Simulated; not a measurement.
Input

```yaml
crystal:
  lattice:
    - [0.0, 2.6623344108, 2.6623344108]
    - [2.6623344108, 0.0, 2.6623344108]
    - [2.6623344108, 2.6623344108, 0.0]
  atoms:
    - { symbol: Ni, position: [0.125, 0.125, 0.125], spin: 0.824 }
    - { symbol: Ni, position: [0.875, 0.875, 0.875], spin: 0.824 }
hamiltonian:
  xc: blyp
  pseudopotentials:
    kind: paw
    paw:
      Ni: "pseudopotentials/Ni.paw"
basis:
  ecutwfc: 420
  fft_grid_basis: typed
kpoints:
  mp_grid: { grid: [12, 12, 12], shift: [0, 0, 0] }
magnetization:
  spin_polarized: true
scf:
  occupations: { method: fermi_dirac, width: 0.05 }
  lower_state_search: "off"
output:
  stress: true
```

Output

```
Engine: dft, aarch64-unknown-linux-gnu
Pseudopotentials: kind: paw
Pseudopotential: Ni, paw, valence charge 18, recommended cutoff 420 eV (normal) 
Functional definition: BLYP
  parameter beta = 0.0042
  parameter a = 0.04918
  parameter b = 0.132
  parameter c = 0.2533
  parameter d = 0.349
  exchange = b88_x(beta = beta)
  correlation = lyp_c(a = a, b = b, c = c, d = d)
Crystal: 2 atoms, lattice volume = 37.741 Å³
Basis set: ecut = 420 eV, 725 PW (Γ), exchange–correlation on 54×54×54 points (8 copies of the dense FFT grid, shifted against one another)
Bands: 23, of which v1, the nominal top of the filled ones, is band 18 counted from 1 (17 counted from 0)
Symmetry: 48 space group operations
Space group: Fd-3m (ITA 227), of the structure as read, at distance tolerance 3.4e-5 Å
Magnetic group: BNS 227.128 (UNI 1630), of the structure as read, at distance tolerance 3.4e-5 Å
k-points: 72 of 1728
Non-local potential: Ni, projectors of the file, l = 0: 3, l = 1: 2, l = 2: 3, l = 3: 1
PAW form: soft (Blöchl's): semilocal exchange-correlation on the pseudo side does not see the compensation charge
PAW frozen core: Ni, regenerated for the run's functional, and the local potential with it (the file was generated under x = pbe(κ = 0.804, μ = 0.2195149727645171), c = pbe(β = 0.06672455060314922))
PAW one-centre angular grid: Ni, 590 points (default); XC on 64 Gauss nodes
Initial density: superposition of atomic densities (chi_scale 0.1, normalization cell)
Starting moments: Σ|m| = 1.648 μB on 2 of 2 sites
Initial wavefunctions: pseudopotential atomic-orbital guess
Functional: x = b88, c = lyp
SCF iter   1: F=—  HF=-11695.806385 eV  |F-HF|=—  |Δ(HF+E_count)|=         —  Δρ=9.30e-2 (↑6.65e-2 ↓9.30e-2)  dr2=6.98e0  dr2_m=8.05e-2  M=1.131 μB ∫|m|=1.189 μB  β_m=0.30  ethr=3.10e-3  ⟨swp⟩=4.8  Hψ=13043  notcnv=0
spin=Collinear: Kerker preconditioning applied to the charge; magnetization (m = ρ↑ − ρ↓) channel mixes plain (no charge-response kernel on spin).
SCF iter   2: F=—  HF=-11695.029291 eV  |F-HF|=—  |Δ(HF+E_count)|=   7.77e-1  Δρ=1.98e-2 (↑1.55e-2 ↓1.98e-2)  dr2=3.78e-1  dr2_m=3.53e-2  M=1.456 μB ∫|m|=1.530 μB  β_m=1.00  ethr=3.10e-3  ⟨swp⟩=3.1  Hψ=7219  notcnv=0  defer=17
SCF iter   3: F=—  HF=-11694.914430 eV  |F-HF|=—  |Δ(HF+E_count)|=   1.15e-1  Δρ=1.42e-2 (↑1.42e-2 ↓1.32e-2)  dr2=4.39e-1  dr2_m=6.06e-4  M=1.433 μB ∫|m|=1.551 μB  β_m=1.00  ethr=1.05e-3  ⟨swp⟩=2.8  Hψ=5983  notcnv=0  defer=17
SCF iter   4: F=—  HF=-11694.767174 eV  |F-HF|=—  |Δ(HF+E_count)|=   1.47e-1  Δρ=2.23e-2 (↑6.33e-3 ↓2.23e-2)  dr2=1.71e-1  dr2_m=2.77e-2  M=1.560 μB ∫|m|=1.707 μB  β_m=1.00  ethr=1.05e-3  ⟨swp⟩=3.0  Hψ=5917  notcnv=0  defer=17
SCF iter   5: F=—  HF=-11694.773231 eV  |F-HF|=—  |Δ(HF+E_count)|=   6.06e-3  Δρ=1.15e-2 (↑8.70e-3 ↓1.15e-2)  dr2=9.15e-2  dr2_m=7.77e-4  M=1.573 μB ∫|m|=1.733 μB  β_m=1.00  ethr=4.76e-4  ⟨swp⟩=2.0  Hψ=4767  notcnv=0  defer=13
SCF iter   6: F=—  HF=-11694.769142 eV  |F-HF|=—  |Δ(HF+E_count)|=   4.09e-3  Δρ=7.41e-3 (↑5.53e-3 ↓7.41e-3)  dr2=3.19e-2  dr2_m=3.76e-4  M=1.548 μB ∫|m|=1.714 μB  β_m=0.30  ethr=2.54e-4  ⟨swp⟩=2.9  Hψ=5714  notcnv=0  defer=13
Mixer restart at iter 6: flushing history
spin-set hold released at iteration 6 (site moments contracting): the magnetisation degrees of freedom join the quasi-Newton model from the next iteration; the mixer history was flushed
SCF iter   7: F=—  HF=-11694.786050 eV  |F-HF|=—  |Δ(HF+E_count)|=   1.69e-2  Δρ=3.26e-3 (↑3.26e-3 ↓2.68e-3)  dr2=7.22e-3  dr2_m=5.59e-5  M=1.562 μB ∫|m|=1.732 μB  β_m=0.55  ethr=8.87e-5  ⟨swp⟩=2.5  Hψ=4880  notcnv=0  defer=12
SCF iter   8: F=—  HF=-11694.804965 eV  |F-HF|=—  |Δ(HF+E_count)|=   1.89e-2  Δρ=5.70e-3 (↑5.70e-3 ↓5.49e-3)  dr2=2.89e-2  dr2_m=2.76e-5  M=1.560 μB ∫|m|=1.741 μB  β_m=0.49  ethr=2.01e-5  ⟨swp⟩=2.0  Hψ=6482  notcnv=0  defer=12
SCF iter   9: F=—  HF=-11694.801044 eV  |F-HF|=—  |Δ(HF+E_count)|=   3.92e-3  Δρ=2.27e-3 (↑1.06e-3 ↓2.27e-3)  dr2=3.43e-4  dr2_m=8.52e-4  M=1.588 μB ∫|m|=1.775 μB  β_m=0.74  ethr=2.01e-5  ⟨swp⟩=2.2  Hψ=6151  notcnv=0  defer=10
SCF iter  10: F=—  HF=-11694.801936 eV  |F-HF|=—  |Δ(HF+E_count)|=   8.92e-4  Δρ=1.64e-3 (↑2.50e-4 ↓1.64e-3)  dr2=6.15e-4  dr2_m=2.04e-4  M=1.596 μB ∫|m|=1.785 μB  β_m=0.87  ethr=9.53e-7  ⟨swp⟩=2.1  Hψ=6121  notcnv=0  defer=6
SCF iter  11: F=—  HF=-11694.801894 eV  |F-HF|=—  |Δ(HF+E_count)|=   4.25e-5  Δρ=3.98e-5 (↑3.98e-5 ↓3.78e-5)  dr2=1.33e-6  dr2_m=8.83e-8  M=1.597 μB ∫|m|=1.789 μB  β_m=0.86  ethr=9.53e-7  ⟨swp⟩=2.1  Hψ=4730  notcnv=0  defer=5
SCF iter  12: F=—  HF=-11694.801893 eV  |F-HF|=—  |Δ(HF+E_count)|=   9.88e-7  Δρ=7.71e-5 (↑3.57e-5 ↓7.71e-5)  dr2=3.09e-6  dr2_m=1.94e-7  M=1.596 μB ∫|m|=1.789 μB  β_m=0.93  ethr=3.70e-9  ⟨swp⟩=2.0  Hψ=6092  notcnv=0  defer=5
SCF iter  13: F=—  HF=-11694.801893 eV  |F-HF|=—  |Δ(HF+E_count)|=   2.24e-7  Δρ=9.57e-6 (↑7.63e-6 ↓9.57e-6)  dr2=1.71e-7  dr2_m=1.41e-9  M=1.597 μB ∫|m|=1.789 μB  β_m=0.97  ethr=3.70e-9  ⟨swp⟩=2.0  Hψ=4629  notcnv=0  defer=5
SCF iter  14: F=-11694.801893 eV  HF=-11694.801893 eV  |F-HF|=7.11e-9  |Δ(HF+E_count)|=   1.31e-7  Δρ=4.42e-6 (↑1.55e-6 ↓4.42e-6)  dr2=1.06e-8  dr2_m=7.81e-10  M=1.597 μB ∫|m|=1.789 μB  ethr=2.78e-10  ⟨swp⟩=3.9  Hψ=9562  notcnv=0
SCF 1 converged in 14 iterations: F = -11694.801893 eV  dr2 = 1.06e-8
SCF converged after 14 iterations
Magnetization: 1.5966 μB (18.7983 up, 17.2017 down)
Absolute magnetization: 1.7907 μB (∫|ρ↑−ρ↓|, with the PAW one-centre terms)
Spin contamination: 0.0240 ħ² per cell (⟨S²⟩ above its minimum at these occupations)
Per-site moments (μB) at R_I (Å): [(0.8368703161497282, 0.9510803086629387), (0.8368703161497278, 0.9510803086629387)]
Free energy (F): -11694.801893 eV
Harris-Foulkes:  -11694.801893 eV  (|F-HF|=7.11e-9)
Internal energy: -11694.765380 eV  (E = F + TS)
E sigma→0 (E₀):  -11694.783637 eV
Entropy (-TS):   -0.036513 eV (-18.256 meV/atom)
Fermi energy:    8.991619 eV
--- Per-component energies (eV) ---
  E_band       = -886.296380
  E_kinetic    = 562.141951
  E_local      = -9262.569986  (includes V_loc(G=0)·N_el)
  E_nonlocal   = 1268.831167
  E_hartree    = 3906.692974
  E_xc         = -162.480322
  E_vxc        = -208.483383  (∫ρ·V_xc dr)
  E_paw        = -3287.466729  (= ΣΔE_a)
  E_vpaw       = -1059.590045  (= ΣTr[D̂ρ^β])
  E_aug_tail   = 0.000770  (compensation charges beyond the density's cutoff)
  E_ewald      = -4719.922880
  E_core_change = 0.007674  (= ΣΔE_core)
  E_smearing   = -0.036513  (= −TS)
  E_closure    = -0.000000  (closes the sum)
  Σ components = -11694.801893   (vs F -11694.801893, Δ=0.00e0)
--- Stress (GPa, compression-positive) ---
       -4.909222       0.000000      -0.000000
       -0.000000      -4.909222      -0.000000
       -0.000000      -0.000000      -4.909222
  P = ⅓ Tr σ = -4.9092 GPa (-49.092 kbar)
```

Run time: the BLYP equation of state behind this (2 atoms in its input) took 4 s (wall time) on 2 threads of Arm Neoverse V2. The host was shared, so the time is rough. The program was a development build.
